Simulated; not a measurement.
The guess for AlO6 was proposed by analogy with related compounds (P-3m1, No. 164). Its size is a guess.

```cif
data_structure
_symmetry_space_group_name_H-M 'P-3m1'
_symmetry_Int_Tables_number 164
_cell_length_a 2.8500
_cell_length_b 2.8500
_cell_length_c 12.0000
_cell_angle_alpha 90.000
_cell_angle_beta 90.000
_cell_angle_gamma 120.000
_cell_volume 84.41
loop_
_atom_site_label
_atom_site_type_symbol
_atom_site_symmetry_multiplicity
_atom_site_Wyckoff_symbol
_atom_site_fract_x
_atom_site_fract_y
_atom_site_fract_z
_atom_site_occupancy
Al1 Al 1 a 0.00000 0.00000 0.00000 1
O1 O 2 d 0.33333 0.66667 0.61000 1
O2 O 2 d 0.33333 0.66667 0.71000 1
O3 O 2 d 0.66667 0.33333 0.92000 1
```

Method: DFT PBE, scalar-relativistic, plane waves, PAW. Cutoff 420 eV, Gaussian smearing, Γ-centred meshes. Cell and atoms relax first on a coarse mesh, the cell is then made exact in the group found at 0.06 to 0.08 Å, and last on a converged mesh; the steps can't lower the symmetry of their start. A test start found moments, so the last steps have collinear spin.

A guess keeps its type if space group and coordination stay and the shape of the cell changes little (axis ratios within about 15 %, angles within 6°); the volume may change.

Question: Does this structure survive the relaxation?

Answer: It keeps its type. The symmetry stays P-3m1 (No. 164). The volume per atom grows by 24.4 %, from 12.1 to 15.0 Å³. The shortest distance goes from 1.20 Å (O–O) to 1.21 Å (O–O). The ratio c/a of the conventional cell changes by a factor of 1.09. Counting neighbours within 15 % of an atom's shortest distance, the start has Al 6, O 1/3 and the end Al 6, O 1/3.

The last run used collinear spin, a 12×12×4 mesh (in the run's order of axes) for its 7-atom cell and Gaussian smearing of 0.10 eV. Weakly bound directions are ill-defined at this level, which has no dispersion term. The magnetic state reached may not be the lowest. Symmetry constrained the relaxation, so the result can be a saddle point.

In counts of neighbours, a slash parts the counts of unlike sites.

Wall times with 7 atoms in the input, where recorded: PBE single point, 11 s; PBE cell relaxation (3 runs), 7.8 s to 7 min each. They ran on one thread of Intel Xeon Platinum 8488C (Sapphire Rapids). Launch command: `dft run input.yaml --threads 1 --pin off --max-ram 2560MiB --backend cpu --events-out ev --progress --plain --runs-dir out`. Each time covers all that its run computed. The hosts were shared, so the times are rough. The program was a development build.
